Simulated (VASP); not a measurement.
SbPt, 4 atoms in the cell. The typed cell holds 4 atoms: a = 4.217 Å, b = 4.151 Å, c = 5.500 Å, α = 89.68°, β = 89.27°, γ = 59.66°. The cell was built by a generator and needn't be a form met in nature.

* Program: VASP 6.6.1
* Task: single point
* Functional: PBEsol
* Potentials or basis: VASP PAW PBE potentials, release 64 (Pt, Sb)
* Cutoff: 520 eV
* k mesh: 4 × 4 × 3
* Occupations: tetrahedron
* Spin: no spin polarisation
* Dipole correction: no
* Further INCAR settings: ALGO = Normal; EDIFF = 1e-07; NBANDS = 23

Potentials or basis: VASP PAW PBE potentials, release 64 (Pt, Sb).

Run with:

```console
$ cat potpaw_PBE.64/Pt/POTCAR potpaw_PBE.64/Sb/POTCAR > POTCAR
$ mpirun -np 1 vasp_std > vasp.out
```

Hardware: 1 thread of Intel(R) Xeon(R) 6975P-C (Granite Rapids) (shared host).

Estimate the wall time of this run.

It took 28 s on 1 thread of Intel(R) Xeon(R) 6975P-C (Granite Rapids), on a shared host, peak memory 0.22 GiB. Counts: scf iterations 16, k points 26.
